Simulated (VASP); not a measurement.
# BiS2 in VASP: further runs

One sheet, BiS2, is run at these levels: PBE; tasks: single point.

Everything below comes from runs of VASP 6.6.1. Logs are shortened: lines on timing, memory, paths and dates and some standing lists are left out, and cuts for length are marked.

## Step 1: The cell of the first run

The cell holds a sheet with vacuum, 3 atoms: a = 5.219 Å, b = 5.219 Å, c = 23.800 Å, α = 90.00°, β = 90.00°, γ = 90.00°.

The cell was built by a generator and needn't be a form met in nature.

## Step 2: Single point, PBE (species swapped into a sheet of the CuS2 type)

INCAR reads:

```
SYSTEM = BiS2
PREC     = Accurate       ! precision mode
ENCUT    = 520            ! plane-wave cutoff, eV
EDIFF    = 1E-6           ! SCF threshold, eV
ISMEAR   = 0              ! smearing method
SIGMA    = 0.1            ! smearing width, eV
LREAL    = .FALSE.        ! projectors in reciprocal space
LASPH    = .TRUE.         ! aspherical terms in the spheres
NELM     = 100            ! most SCF steps
ALGO     = Fast           ! electronic algorithm
ISIF     = 2              ! what is computed and relaxed
LWAVE    = .FALSE.        ! write WAVECAR
LCHARG   = .FALSE.        ! write CHGCAR
LDIPOL   = .TRUE.       
IDIPOL   = 3            
DIPOL    = 0.5 0.5 0.294
GGA      = PE             ! functional
NBANDS   = 20             ! bands
```

KPOINTS reads:

```
regular mesh
0
G
  10 10 1
  0 0 0
```

POSCAR reads:

```
BiS2
1.0
    5.2185853108      0.0000000000      0.0000000000
    0.0000000000      5.2185853108      0.0000000000
    0.0000000000      0.0000000000     23.8000000000
Bi S
1 2
Direct
    0.0000000000      0.0000000000      0.2941176471
    0.0000000000      0.5000000000      0.2941176471
    0.5000000000      0.0000000000      0.2941176471
```

Potentials or basis: VASP PAW PBE potentials, release 64 (Bi_d, S).

Started as:

```
cat potpaw_PBE.64/Bi_d/POTCAR potpaw_PBE.64/S/POTCAR > POTCAR
mpirun -np 1 vasp_std > vasp.out
```

OUTCAR:

```text
SYSTEM = BiS2
   PREC = Accurate
   ENCUT = 520
   EDIFF = 1E-6
   ISMEAR = 0
   LREAL = .FALSE.
   LASPH = .TRUE.
   NELM = 100
   ISIF = 2
   GGA = PE

 ion  position               nearest neighbor table
   1  0.000  0.000  0.294-   2 2.61   3 2.61   2 2.61   3 2.61
   2  0.000  0.500  0.294-   1 2.61   1 2.61
   3  0.500  0.000  0.294-   1 2.61   1 2.61

  LATTYP: Found a simple tetragonal cell.
 ALAT       =     5.2185853108
 C/A-ratio  =     4.5606229625

  Lattice vectors:

 A1 = (   5.2185853108,   0.0000000000,   0.0000000000)
 A2 = (   0.0000000000,   5.2185853108,   0.0000000000)
 A3 = (   0.0000000000,   0.0000000000,  23.8000000000)

Analysis of symmetry for initial positions (statically):
=====================================================================
 Subroutine PRICEL returns:
 Original cell was already a primitive cell.

 Routine SETGRP: Setting up the symmetry group for a
 simple tetragonal supercell.

 Subroutine GETGRP returns: Found 16 space group operations
 (whereof  8 operations were pure point group operations)
 out of a pool of 16 trial point group operations.

The static configuration has the point symmetry C_4v.
 The point group associated with its full space group is D_4h.

Analysis of symmetry for dynamics (positions and initial velocities):
=====================================================================
 Subroutine PRICEL returns:
 Original cell was already a primitive cell.

 Routine SETGRP: Setting up the symmetry group for a
 simple tetragonal supercell.

 Subroutine GETGRP returns: Found 16 space group operations
 (whereof  8 operations were pure point group operations)
 out of a pool of 16 trial point group operations.

The dynamic configuration has the point symmetry C_4v.
 The point group associated with its full space group is D_4h.

 Subroutine INISYM returns: Found 16 space group operations
 (whereof  8 operations are pure point group operations),
 and found     1 'primitive' translations

----------------------------------------------------------------------------------------

                                     Primitive cell

  volume of cell :     648.1605

  direct lattice vectors                    reciprocal lattice vectors
     5.218585311  0.000000000  0.000000000     0.191622814  0.000000000  0.000000000
     0.000000000  5.218585311  0.000000000     0.000000000  0.191622814  0.000000000
     0.000000000  0.000000000 23.800000000     0.000000000  0.000000000  0.042016807

  length of vectors
     5.218585311  5.218585311 23.800000000     0.191622814  0.191622814  0.042016807

  position of ions in fractional coordinates (direct lattice)
     0.000000000  0.000000000  0.294117647
     0.000000000  0.500000000  0.294117647
     0.500000000  0.000000000  0.294117647

  ion indices of the primitive-cell ions
   primitive index   ion index
                 1           1
                 2           2
                 3           3

----------------------------------------------------------------------------------------

 KPOINTS: regular mesh

Automatic generation of k-mesh.
 Grid dimensions read from file:
 generate k-points for:   10   10    1

 Generating k-lattice:

  Cartesian coordinates                     Fractional coordinates (reciprocal lattice)
     0.019162281  0.000000000  0.000000000     0.100000000  0.000000000  0.000000000
     0.000000000  0.019162281  0.000000000     0.000000000  0.100000000  0.000000000
     0.000000000  0.000000000  0.042016807     0.000000000  0.000000000  1.000000000

  Length of vectors
     0.019162281  0.019162281  0.042016807

  Shift w.r.t. Gamma in fractional coordinates (k-lattice)
     0.000000000  0.000000000  0.000000000

 Subroutine IBZKPT returns following result:
 ===========================================

 Found     21 irreducible k-points:

 Following reciprocal coordinates:
            Coordinates               Weight
  0.000000  0.000000  0.000000      1.000000
  0.100000  0.000000  0.000000      4.000000
  0.200000  0.000000  0.000000      4.000000
  0.300000  0.000000  0.000000      4.000000
  0.400000  0.000000  0.000000      4.000000
  0.500000  0.000000  0.000000      2.000000
[... 13 lines left out ...]
  0.500000  0.400000  0.000000      4.000000
  0.500000  0.500000  0.000000      1.000000
   k-points           NKPTS =     21   k-points in BZ     NKDIM =     21   number of bands    NBANDS=     20
   number of dos      NEDOS =    301   number of ions     NIONS =      3
   total plane-waves  NPLWV = 288000
   dimension x,y,z NGX =    40 NGY =   40 NGZ =  180
   dimension x,y,z NGXF=    80 NGYF=   80 NGZF=  360
   ions per type =               1   2
   NGX,Y,Z   is equivalent  to a cutoff of  12.74, 12.74, 12.57 a.u.
   NGXF,Y,Z  is equivalent  to a cutoff of  25.49, 25.49, 25.15 a.u.
 SYSTEM =  BiS2
   PREC   = accura    normal or accurate (medium, high low for compatibility)
   ISTART =      0    job   : 0-new  1-cont  2-samecut
   ICHARG =      2    charge: 1-file 2-atom 10-const
   ISPIN  =      1    spin polarized calculation?
   LNONCOLLINEAR =      F non collinear calculations
   LSORBIT =      F    spin-orbit coupling
   LASPH  =      T    aspherical Exc in radial PAW
   ENCUT  =  520.0 eV  38.22 Ry    6.18 a.u.   9.70  9.70 44.25*2*pi/ulx,y,z
   NELM   =    100;   NELMIN=  2; NELMDL= -5     # of ELM steps
   EDIFF  = 0.1E-05   stopping-criterion for ELM
   LREAL  =      F    real-space projection
   EDIFFG = 0.1E-04   stopping-criterion for IOM
   NSW    =      0    number of steps for IOM
   IBRION =     -1    ionic relax: 0-MD 1-quasi-New 2-CG
   NFREE  =      0    steps in history (QN), initial steepest desc. (CG)
   ISIF   =      2    stress and relaxation
   ISYM   =      2    0-nonsym 1-usesym 2-fastsym
   POTIM  = 0.5000    time-step for ionic-motion
   TEBEG  =    0.0;   TEEND  =   0.0 temperature during run
   PSTRESS=    0.0 pullay stress
   NELECT =      27.0000    total number of electrons
   NUPDOWN=      -1.0000    fix difference up-down
   EMIN   =  10.00;   EMAX   =-10.00  energy-range for DOS
   EFERMI =   0.00;   METHOD = LEGACY
   ISMEAR =     0;   SIGMA  =   0.10  broadening in eV -4-tet -1-fermi 0-gaus
   EFERMI_NEDOS =   21; number of points for ismear=-14 and -15
   IALGO  =     68    algorithm
   IMIX   =      4    mixing-type and parameters
     AMIX     =   0.40;   BMIX     =  1.00
     AMIX_MAG =   1.60;   BMIX_MAG =  1.00
  volume/ion in A,a.u.               =     216.05      1458.00
  Fermi-wavevector in a.u.,A,eV,Ry     =   0.567504  1.072426  4.381896  0.322060
  Thomas-Fermi vector in A             =   1.606343
   LORBIT       =      0    0 simple, 1 ext, 2 COOP (PROOUT), +10 PAW based schemes
   GGA     = PE    functional components
   LHFCALC =     F    Hartree Fock is set to
   AEXX    =    0.0000 exact exchange contribution
   IVDW    =     0    specifies the selected vdW correction
   LEPSILON=     F    determine dielectric tensor
   LRPA    =     F    only Hartree local field effects (RPA)
 non-spin polarized calculation
 RMM-DIIS sequential band-by-band and
 Gauss-broadening in eV      SIGMA  =   0.10
  energy-cutoff  :      520.00
  volume of cell :      648.16
 maximum number of plane-waves:     17493
 NGX is ok and might be reduce to    40
   NGX = 19   NGY = 19   NGZ = 89

 dipolmoment           0.000000      0.000000     -0.000000 electrons x Angstroem

 number of electron      27.0000001 magnetization

 dipolmoment           0.000000      0.000000      0.000007 electrons x Angstroem

 Free energy of the ion-electron system (eV)
  ---------------------------------------------------
  ext. energy  EPLUGINS =         0.00000000
  ---------------------------------------------------
  free energy    TOTEN  =       -10.40143972 eV

  energy without entropy =      -10.38707908  energy(sigma->0) =      -10.39425940

 E-fermi :  -4.4007     XC(G=0):  -1.6332

 val. band max:       -4.4731883066   @ k =   0.3000   0.2000   0.0000
 cond. band min:      -4.3859970003   @ k =   0.4000   0.2000   0.0000
 fundamental gap:      0.0871913062
 Fermi energy:        -4.4006590108

 k-point     1 :       0.0000    0.0000    0.0000
  band No.  band energies     occupation
      1     -27.4543      2.00000
      2     -27.3611      2.00000
      3     -27.3611      2.00000
      4     -27.3404      2.00000
      5     -27.2254      2.00000
      6     -17.6618      2.00000
[... 12 lines left out ...]
     19       1.8778      0.00000
     20       2.0983      0.00000

 k-point     2 :       0.1000    0.0000    0.0000
  band No.  band energies     occupation
      1     -27.4540      2.00000
      2     -27.3612      2.00000
      3     -27.3611      2.00000
      4     -27.3394      2.00000
      5     -27.2255      2.00000
      6     -17.6236      2.00000
[... 12 lines left out ...]
     19       1.9195      0.00000
     20       2.1631      0.00000

 k-point     3 :       0.2000    0.0000    0.0000
  band No.  band energies     occupation
      1     -27.4531      2.00000
      2     -27.3614      2.00000
      3     -27.3611      2.00000
      4     -27.3368      2.00000
      5     -27.2256      2.00000
      6     -17.5124      2.00000
[... 12 lines left out ...]
     19       2.0572      0.00000
     20       2.3447      0.00000

 k-point     4 :       0.3000    0.0000    0.0000
  band No.  band energies     occupation
      1     -27.4521      2.00000
      2     -27.3616      2.00000
      3     -27.3611      2.00000
      4     -27.3334      2.00000
      5     -27.2259      2.00000
      6     -17.3419      2.00000
[... 360 lines left out ...]
 k-point    20 :       0.5000    0.4000    0.0000
  band No.  band energies     occupation
      1     -27.4475      2.00000
      2     -27.3618      2.00000
      3     -27.3617      2.00000
      4     -27.3202      2.00000
      5     -27.2268      2.00000
      6     -16.2741      2.00000
[... 12 lines left out ...]
     19       2.2652      0.00000
     20       2.4775      0.00000

 k-point    21 :       0.5000    0.5000    0.0000
  band No.  band energies     occupation
      1     -27.4472      2.00000
      2     -27.3618      2.00000
      3     -27.3618      2.00000
      4     -27.3192      2.00000
      5     -27.2269      2.00000
      6     -15.9585      2.00000
[... 12 lines left out ...]
     19       2.6453      0.00000
     20       2.6943      0.00000

------------------------ aborting loop because EDIFF is reached ----------------------------------------

 vacuum level on the upper side and lower side of the slab       (xc-potential included)        -0.005        -0.005

  FORCE on cell =-STRESS in cart. coord.  units (eV):
  Direction    XX          YY          ZZ          XY          YZ          ZX
  --------------------------------------------------------------------------------------
  -------------------------------------------------------------------------------------
  Total       -0.0401915     -0.0401915     -0.0281955      0.0000000     -0.0000000      0.0000000
  in kB       -0.0993486     -0.0993486     -0.0696959      0.0000000     -0.0000000      0.0000000
  external PRESSURE =      -0.0894644 kB  Pullay stress =       0.0000000 kB

 VOLUME and BASIS-vectors are now :
 -----------------------------------------------------------------------------
  energy-cutoff  :      520.00
  volume of cell :      648.16
      direct lattice vectors                 reciprocal lattice vectors
     5.218585311  0.000000000  0.000000000     0.191622814  0.000000000  0.000000000
     0.000000000  5.218585311  0.000000000     0.000000000  0.191622814  0.000000000
     0.000000000  0.000000000 23.800000000     0.000000000  0.000000000  0.042016807

 POSITION                                       TOTAL-FORCE (eV/Angst)
 -----------------------------------------------------------------------------------
      0.00000      0.00000      7.00000         0.000000      0.000000     -0.000000
      0.00000      2.60929      7.00000         0.000000      0.000000      0.000000
      2.60929      0.00000      7.00000         0.000000     -0.000000      0.000000
 -----------------------------------------------------------------------------------
    total drift:                               -0.000000     -0.000000      0.000127

  FREE ENERGIE OF THE ION-ELECTRON SYSTEM (eV)
  ---------------------------------------------------
  free  energy   TOTEN  =       -10.4014397182 eV

  energy  without entropy=      -10.3870790844  energy(sigma->0) =      -10.39425940

 vacuum level on the upper side and lower side of the slab         1.144         1.144
```

Run time: 5.1 min. Hardware: 1 thread of Intel Xeon Platinum 8488C (Sapphire Rapids), shared host; peak memory 0.74 GiB.

Results:

```
Free energy            : -10.4014 eV
Band gap on the k mesh : none (metal or under the smearing width)
```

Caveat: spin-orbit coupling is left out, which moves the levels of the heavy elements.

## Step 3: Single point, PBE (species swapped into a sheet of the CuS2 type)

INCAR reads:

```
PREC     = Accurate       # precision mode
ENCUT    = 520            # plane-wave cutoff, eV
EDIFF    = 1E-7           # SCF threshold, eV
ISMEAR   = 0              # smearing method
SIGMA    = 0.1            # smearing width, eV
LREAL    = F              # projectors in reciprocal space
LASPH    = T              # aspherical terms in the spheres
NELM     = 100            # most SCF steps
ALGO     = Fast           # electronic algorithm
ISIF     = 2              # what is computed and relaxed
LWAVE    = F              # write WAVECAR
LCHARG   = T              # write CHGCAR
LDIPOL   = T            
IDIPOL   = 3            
DIPOL    = 0.5 0.5 0.294
GGA      = PE             # functional
LELF     = T              # ELF
LVHAR    = T            
LVACPOTAV= T            
NBANDS   = 20             # bands
```

KPOINTS reads:

```
Automatic mesh
0
Gamma
  10 10 1
```

POSCAR reads:

```
BiS2
1.0
    5.1300267729      0.0000000000      0.0000000000
    0.0000000000      5.1300267729      0.0000000000
    0.0000000000      0.0000000000     23.8000000000
Bi S
1 2
Direct
    0.0000000000      0.0000000000      0.2941176471
    0.0000000000      0.5000000000      0.2941176471
    0.5000000000      0.0000000000      0.2941176471
```

Potentials or basis: VASP PAW PBE potentials, release 64 (Bi_d, S).

Started as:

```
cat potpaw_PBE.64/Bi_d/POTCAR potpaw_PBE.64/S/POTCAR > POTCAR
mpirun -np 1 vasp_std > vasp.out
```

Run time: 5.8 min. Hardware: 1 thread of Intel Xeon Platinum 8488C (Sapphire Rapids), shared host; peak memory 0.76 GiB.

The run converged. Its results:

```yaml
Free_energy: -10.3707 eV
Band_gap_on_the_k_mesh: none (metal or under the smearing width)
Work_function_of_the_upper_face: 5.47 eV
Work_function_of_the_lower_face: 5.47 eV
```

Levels at points of the mesh, in eV from the Fermi level:
| k point | band 11 | band 12 | band 13 | band 14 | band 15 | band 16 | band 17 | band 18 |
| --- | --- | --- | --- | --- | --- | --- | --- | --- |
| (0.00, 0.00, 0.00) | -2.63 | -0.66 | -0.45 | -0.45 | 2.38 | 4.35 | 5.32 | 5.57 |
| (0.50, 0.00, 0.00) | -1.26 | -1.10 | -0.88 | 0.33 | 1.42 | 3.01 | 5.61 | 6.03 |
| (0.50, 0.50, 0.00) | -1.05 | -0.95 | -0.28 | 0.50 | 1.53 | 2.17 | 2.17 | 6.59 |

Caveat: spin-orbit coupling is left out, which moves the levels of the heavy elements.

## Step 4: Single point, PBE (species swapped into a sheet of the CuS2 type)

INCAR reads:

```
PREC = Accurate
ENCUT = 520
EDIFF = 1E-6
ISMEAR = 0
SIGMA = 0.1
LREAL = False
LASPH = True
NELM = 100
ALGO = Fast
ISIF = 2
LWAVE = False
LCHARG = False
LDIPOL = True
IDIPOL = 3
DIPOL = 0.5 0.5 0.294
GGA = PE
NBANDS = 20
```

KPOINTS reads:

```
regular mesh
0
Gamma
  4 4 1
```

POSCAR is that of step 3.

Potentials or basis: VASP PAW PBE potentials, release 64 (Bi_d, S).

Started as:

```
cat potpaw_PBE.64/Bi_d/POTCAR potpaw_PBE.64/S/POTCAR > POTCAR
mpirun -np 1 vasp_std > vasp.out
```

OUTCAR:

```text
PREC = Accurate
   ENCUT = 520
   EDIFF = 1E-6
   ISMEAR = 0
   LREAL = False
   LASPH = True
   NELM = 100
   ISIF = 2
   GGA = PE

 ion  position               nearest neighbor table
   1  0.000  0.000  0.294-   2 2.57   3 2.57   2 2.57   3 2.57
   2  0.000  0.500  0.294-   1 2.57   1 2.57
   3  0.500  0.000  0.294-   1 2.57   1 2.57

  LATTYP: Found a simple tetragonal cell.
 ALAT       =     5.1300267729
 C/A-ratio  =     4.6393520061

  Lattice vectors:

 A1 = (   5.1300267729,   0.0000000000,   0.0000000000)
[... 320 lines left out ...]
  --------------------------------------------------------------------------------------
  -------------------------------------------------------------------------------------
  Total        0.1196604      0.1196604     -0.0284420      0.0000000      0.0000000     -0.0000000
  in kB        0.3060871      0.3060871     -0.0727535      0.0000000      0.0000000     -0.0000000
  external PRESSURE =       0.1798069 kB  Pullay stress =       0.0000000 kB

 VOLUME and BASIS-vectors are now :
 -----------------------------------------------------------------------------
  energy-cutoff  :      520.00
  volume of cell :      626.35
      direct lattice vectors                 reciprocal lattice vectors
     5.130026773  0.000000000  0.000000000     0.194930757  0.000000000  0.000000000
     0.000000000  5.130026773  0.000000000     0.000000000  0.194930757  0.000000000
     0.000000000  0.000000000 23.800000000     0.000000000  0.000000000  0.042016807

 POSITION                                       TOTAL-FORCE (eV/Angst)
 -----------------------------------------------------------------------------------
      0.00000      0.00000      7.00000         0.000000     -0.000000     -0.000000
      0.00000      2.56501      7.00000         0.000000      0.000000      0.000000
      2.56501      0.00000      7.00000         0.000000     -0.000000      0.000000
 -----------------------------------------------------------------------------------
    total drift:                                0.000000     -0.000000      0.000118

  FREE ENERGIE OF THE ION-ELECTRON SYSTEM (eV)
  ---------------------------------------------------
  free  energy   TOTEN  =       -10.4243548848 eV

  energy  without entropy=      -10.4101010894  energy(sigma->0) =      -10.41722799

 vacuum level on the upper side and lower side of the slab         1.184         1.184
```

OSZICAR:

```text
N       E                     dE             d eps       ncg     rms          rms(c)
DAV:   1     0.204598097342E+03    0.20460E+03   -0.94869E+03   288   0.887E+02
DAV:   2     0.199815617566E+02   -0.18462E+03   -0.18088E+03   328   0.222E+02
DAV:   3    -0.105556988040E+02   -0.30537E+02   -0.29782E+02   304   0.881E+01
[... 14 lines left out ...]
RMM:  18    -0.104243311919E+02   -0.55595E-04   -0.32721E-06   232   0.753E-03    0.275E-03
RMM:  19    -0.104243465386E+02   -0.15347E-04   -0.11010E-06   227   0.476E-03    0.269E-03
RMM:  20    -0.104243523795E+02   -0.58409E-05   -0.41562E-07   203   0.400E-03    0.262E-04
RMM:  21    -0.104243544213E+02   -0.20418E-05   -0.26130E-07   197   0.380E-03    0.280E-04
RMM:  22    -0.104243548848E+02   -0.46344E-06   -0.27367E-07   172   0.351E-03
   1 F= -.10424355E+02 E0= -.10417228E+02  d E =-.142538E-01
```

It took 1.8 min on 1 thread of Intel Xeon Platinum 8488C (Sapphire Rapids), shared host; peak memory 0.6 GiB.

What came out:

```yaml
Free_energy: -10.4244 eV
Band_gap_on_the_k_mesh: none (metal or under the smearing width)
```

Levels at points of the mesh, in eV from the Fermi level:
```
           k point  band 11  band 12  band 13  band 14  band 15  band 16
(0.00, 0.00, 0.00)    -2.71    -0.71    -0.44    -0.44     2.29     4.33
(0.50, 0.00, 0.00)    -1.25    -1.15    -0.86     0.19     1.33     2.88
(0.50, 0.50, 0.00)    -1.11    -1.10    -0.41     0.52     1.39     2.02
```

Caveat: spin-orbit coupling is left out, which moves the levels of the heavy elements.

(Continued in part 2 of 2.)
